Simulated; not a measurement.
Computed with DFT PBE, scalar-relativistic, plane waves, PAW. Cutoff 420 eV, Γ-centred meshes of about 0.25 Å⁻¹ or finer for metals and 0.3 Å⁻¹ for insulators (2π included), Gaussian smearing. No spin polarisation.

These are static total energies at zero pressure.

Two forms of LiZr4N were relaxed alike.

A.

```
CELL_PARAMETERS angstrom
1.59110 0.91862 13.55184
-1.59110 0.91862 13.55184
0.00000 -1.83725 13.55184
ATOMIC_POSITIONS crystal
Li 0.00000 0.00000 0.00000
Zr 0.40146 0.40146 0.40146
Zr 0.80110 0.80110 0.80110
Zr 0.19890 0.19890 0.19890
Zr 0.59854 0.59854 0.59854
N 0.50000 0.50000 0.50000
```

B.

```
CELL_PARAMETERS angstrom
-3.83833 3.83833 1.89930
3.83833 -3.83833 1.89930
3.83833 3.83833 -1.89930
ATOMIC_POSITIONS crystal
Li 0.00000 0.00000 0.00000
Zr 0.42035 0.77510 0.19545
Zr 0.57965 0.22490 0.80455
Zr 0.77510 0.57965 0.35475
Zr 0.22490 0.42035 0.64525
N 0.50000 0.50000 0.00000
```

Task: Which would you expect to be lower, and how large is the difference?

Result: A is lower, by 61 meV/atom. A has space group R-3m (No. 166), 19.8 Å³/atom and no gap on its mesh; B has space group I4/m (No. 87), 18.7 Å³/atom and no gap. The lower one is the more open, so pressure narrows the difference. In A, around Li lie 6 Li at 3.18 Å and 6 Zr at 3.32 Å; Zr on its first site is surrounded by 9 Zr at 3.18–3.26 Å and 3 Li at 3.32 Å; N is surrounded by 6 Zr at 2.26 Å; 1 more site not described. In B, Li has 2 N at 1.90 Å and 8 Zr at 2.91 Å; around Zr lie 1 N at 2.20 Å, 2 Li at 2.91 Å, 8 Zr at 3.11–3.26 Å, 1 Li at 3.66 Å and 3 Zr at 3.66–3.80 Å; around N lie 2 Li at 1.90 Å and 4 Zr at 2.20 Å. Both come from trial cells of a structure search, whose lowest cell (P-3m1, 19.8 Å³/atom) lies 20 meV/atom below the lower of the two.

A magnetic state wasn't ruled out in cells without spin, among them R-3m. Trial moments fell under 0.15 μB along the way in I4/m; another start might hold them. Cells relaxed within their symmetry can be saddle points. Some structure types and database cells were kept out of the candidates from the start, so a known form may be missing.

Wall times with 6 atoms in the input, where recorded: PBE single point (2 runs), 73 to 79 s each; PBE cell relaxation (3 runs), 3.1 to 9.9 min each. They ran on one thread of AMD EPYC (Zen 3). Launch command: `dft run input.yaml --threads 1 --pin off --max-ram 2560MiB --backend cpu --events-out ev --progress --plain --runs-dir out`. The times give a sense of scale, and aren't a controlled comparison. The hosts were shared with other jobs. The program was a development build.
